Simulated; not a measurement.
A free-standing honeycomb monolayer of ZnS was relaxed with 5 functionals in a PAW code, cell and atoms free, the symmetry of the start kept (meshes: PBE 12×12×1, r2SCAN 12×12×1, PBEsol 12×12×1, LDA 12×12×1, HSE06 6×6×1). Note: simulated data, non-magnetic, for a generated structure that need not be the stable one.

The LDA result:
```yaml
crystal:
  lattice:
    - [3.79293, 0.00000, 0.00000]
    - [-1.89647, 3.28477, 0.00000]
    - [0.00000, 0.00000, 24.60000]
  atoms:
    - { symbol: Zn, position: [0.33333, 0.66667, 0.33332] }
    - { symbol: S, position: [0.66667, 0.33333, 0.33335] }
```
Periodic in the plane only; c spans the vacuum.

The sheet's in-plane cell has a = 3.793 Å, b = 3.793 Å (γ = 120.0°), and its outermost atoms lie 0.00 Å apart along the normal. Zn has 3 S at 2.19 Å; S has 3 Zn at 2.19 Å.

(1) How does the cell change with r2SCAN?

(2) What lattice does HSE06 give?

(3) Held at the r2SCAN cell, what mean stress do LDA and PBE find, and does its sign point to their own minimum?

Results:

(1) a = 3.851 Å; the area differs by +3.1 % from LDA's. Zn is surrounded by 3 S at 2.22 Å; S is surrounded by 3 Zn at 2.22 Å.

(2) a = 3.878 Å; the area differs by +4.5 % from LDA's. Zn is surrounded by 3 S at 2.24 Å; S is surrounded by 3 Zn at 2.24 Å.

(3) Yes. LDA -1.46 N/m, and its relaxed area is -3.0 % from r2SCAN's; PBE +0.87 N/m, and its relaxed area is +1.8 % from r2SCAN's. Compression counts positive, so a positive stress asks for a larger cell.

Timing: 7 timed runs behind this (inputs of 2 atoms) took 3.9 to 76 s of wall time each (median 23 s), on 2 threads of AMD EPYC 7R13 (Zen 3), plus one NVIDIA H100 GPU for 5 of the runs. For example: LDA single point, 3.9 s on 2 threads; HSE06 relaxation, 76 s on one NVIDIA H100 GPU, with 2 threads. Each time covers all that its run computed. The hosts were shared with other jobs. The program was a development build.
